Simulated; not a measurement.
Computed with DFT PBE, scalar-relativistic, plane waves, PAW. All cells share a 420 eV cutoff and Γ-centred k meshes spaced at most about 0.3 Å⁻¹ (about 0.25 or finer for metals, 2π included). No spin polarisation.

Temperature and zero-point effects are left out.

Question: Order these relaxed structures of Be₃OsC₂ by energy, lowest first, with the energy over the lowest of them.
1.

```xyz
6
Lattice="3.8036 0.0000 0.0000 -1.9018 3.2940 0.0000 0.0000 0.0000 4.3665" Properties=species:S:1:pos:R:3 pbc="T T T"
Be    0.0000    0.0000    2.1833
Be    0.0000    2.1960    0.0000
Be    0.0000    2.1960    2.1833
Os    0.0000    0.0000    0.0000
C     1.9018    1.0980    1.4557
C     1.9018    1.0980    2.9108
```

2.

```xyz
6
Lattice="4.5924 0.0000 0.0000 -2.2962 3.9772 0.0000 0.0000 0.0000 5.1649" Properties=species:S:1:pos:R:3 pbc="T T T"
Be    2.2962    0.0000    2.5825
Be   -1.1481    1.9886    2.5825
Be    1.1481    1.9886    2.5825
Os    0.0000    0.0000    2.5825
C     0.0000    0.0000    0.6529
C     0.0000    0.0000    4.5120
```

3.

```xyz
6
Lattice="2.0019 -4.0654 0.0000 2.0019 4.0654 0.0000 0.0000 0.0000 3.0228" Properties=species:S:1:pos:R:3 pbc="T T T"
Be    2.0019    2.4374    0.0000
Be    2.0019   -2.4374    0.0000
Be    0.0000    0.0000    1.5114
Os    2.0019    0.0000    0.0000
C     1.0010    2.0327    1.5114
C     1.0010   -2.0327    1.5114
```

4.

```xyz
6
Lattice="4.2465 0.0000 0.0000 -2.1233 3.6776 0.0000 0.0000 0.0000 2.9182" Properties=species:S:1:pos:R:3 pbc="T T T"
Be   -1.0616    1.8388    1.4591
Be    1.0616    1.8388    1.4591
Be    2.1233    0.0000    1.4591
Os    0.0000    0.0000    0.0000
C     2.1233    1.2259    0.0000
C     0.0000    2.4517    0.0000
```

Answer: 4 (0 meV/atom), 2 (185 meV/atom), 3 (506 meV/atom), 1 (976 meV/atom). Forms: cell 4 P6/mmm; cell 2 P6/mmm; cell 3 Cmmm; cell 1 P-6m2. Counting C atoms around Be and Os (those within 1.25 times the shortest such distance or 1.15 times the sum of covalent radii; the shortest distance is added where it exceeds 1.18 times the sum of covalent radii; a slash parts the counts of unlike sites): cell 4 has Be 4, Os 6; cell 2 has Be 4 from 3.0 Å, Os 2; cell 3 has Be 4/4 from 2.3 Å, Os 8 from 2.7 Å; cell 1 has Be 6 from 2.3 Å/6 from 2.6 Å, Os 6 from 2.6 Å. Cell 2 holds C–C pairs (shortest 1.31 Å); cell 1 holds C–C pairs (shortest 1.46 Å) (bonds between like non-metal atoms; other contacts aren't counted). All come from invented guesses. Even the lowest of the cells shown lies +0.51 eV/atom against the elements.

These runs have no spin–orbit coupling, which can matter for Os. Cells relaxed within their symmetry can be saddle points. Some candidate types were left out of the draw beforehand, so a known form may be missing.
